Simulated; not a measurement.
# CaC₂: how much do the potentials matter?

CaC₂ in the CaC2 structure, in a typed cell, not relaxed.

```
CELL_PARAMETERS angstrom
-1.95000 1.95000 3.21000
1.95000 -1.95000 3.21000
1.95000 1.95000 -3.21000
ATOMIC_POSITIONS crystal
Ca 0.00000 0.00000 0.00000
C 0.40218 0.40218 0.00000
C 0.59782 0.59782 0.00000
```

Computed with an electronic-structure code (plane-wave DFT, scalar-relativistic): r2SCAN; k mesh 6×6×6; fixed occupations; no spin. Phonons (finite displacements) are harmonic and in cm⁻¹; i marks an unstable mode. Zone-centre lists hold the optical modes without the non-analytic term.

Caveats: coarse k mesh; atoms are off their rest positions; PseudoDojo norm-conserving files were made for PBE.

The reference is the run on all-electron PAW datasets (no frozen core) at 940 eV and 16.27 Å³ an atom: top Γ mode (cm⁻¹) 1887; lowest Γ mode (cm⁻¹) 220.

Question: The same calculation was made on PseudoDojo norm-conserving, norm-conserving. How far do the results move?

Answer: 
```json
{"potentials": "PseudoDojo norm-conserving", "cutoff (eV)": "1116", "top Γ mode (cm⁻¹)": "1890", "lowest Γ mode (cm⁻¹)": "220"}
{"potentials": "norm-conserving", "cutoff (eV)": "1200", "top Γ mode (cm⁻¹)": "1882", "lowest Γ mode (cm⁻¹)": "220"}
```

The largest move among the frequencies in the table is 4.7 cm⁻¹, in the top Γ mode on norm-conserving. Over all modes computed it is 28 cm⁻¹, on PseudoDojo norm-conserving.
